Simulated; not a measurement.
Level of theory: DFT PBE, scalar-relativistic, plane waves, PAW. All cells share a 420 eV cutoff and Γ-centred k meshes spaced at most about 0.3 Å⁻¹ (about 0.25 or finer for metals, 2π included). No spin polarisation.

Temperature and zero-point effects are left out.

Two relaxed structures of Al3Cu2:

A. Space group P-62m (No. 189), hexagonal, a = 4.783 Å, c = 3.967 Å. Al is surrounded by 4 Cu at 2.56 Å and 6 Al at 2.70–2.79 Å; Cu is surrounded by 6 Al at 2.56 Å and 3 Cu at 2.76 Å.

B. Space group R-3m (No. 166), trigonal, a = 2.834 Å, c = 31.000 Å. Al on a site of symmetry -3m has 6 Cu at 2.60 Å and 6 Al at 2.83 Å; Al on a site of symmetry 3m is surrounded by 3 Cu at 2.58 Å and 9 Al at 2.82–2.83 Å; around Cu lie 6 Al at 2.58–2.60 Å and 6 Cu at 2.83 Å.

**Question.** Which would you expect to be lower, and how large is the difference?

**Answer.** B is lower, by 79 meV/atom. A has space group P-62m (No. 189), 15.7 Å³/atom and no gap on its mesh; B has Al and Cu ordered on fcc sites, space group R-3m (No. 166), 14.4 Å³/atom and no gap. Counting all near atoms (those within 1.25 times the shortest distance at each site), A has Al 10, Cu 9 and B has Al 12, Cu 12. The denser one is the lower, and pressure would at first widen the difference. Both come from invented guesses. The lowest form computed isn't among them: it has space group P-3m1 (No. 164), 15.0 Å³/atom, is reached from a Materials Project cell and lies 61 meV/atom below the best shown.

Cells relaxed within their symmetry can be saddle points. Some types were kept out of the candidates beforehand, so the set may lack a known form.

The preference for B doesn't come from a larger number of Al–Cu contacts. Cu has six Al neighbours in both structures, and the shortest Al–Cu distance is slightly smaller in A. What B adds is like-atom contacts within a close-packed arrangement. This suggests that its advantage lies in fuller metallic coordination, with delocalised Al s and p electrons favouring efficient packing over a few short, directed bonds.

Density alone doesn't set the order, however: the P-3m1 form is lower in energy than B yet less dense. It is probably of the Al3Ni2 type, a CsCl derivative with ordered vacancies, in which Al–Cu mixing and a favourable electron count can outweigh the closer packing of an fcc arrangement. Compression should therefore initially narrow B's deficit relative to this form, even as it widens B's lead over A. None of these energy differences shows whether Al3Cu2 is stable against separation into neighbouring Al–Cu compounds.
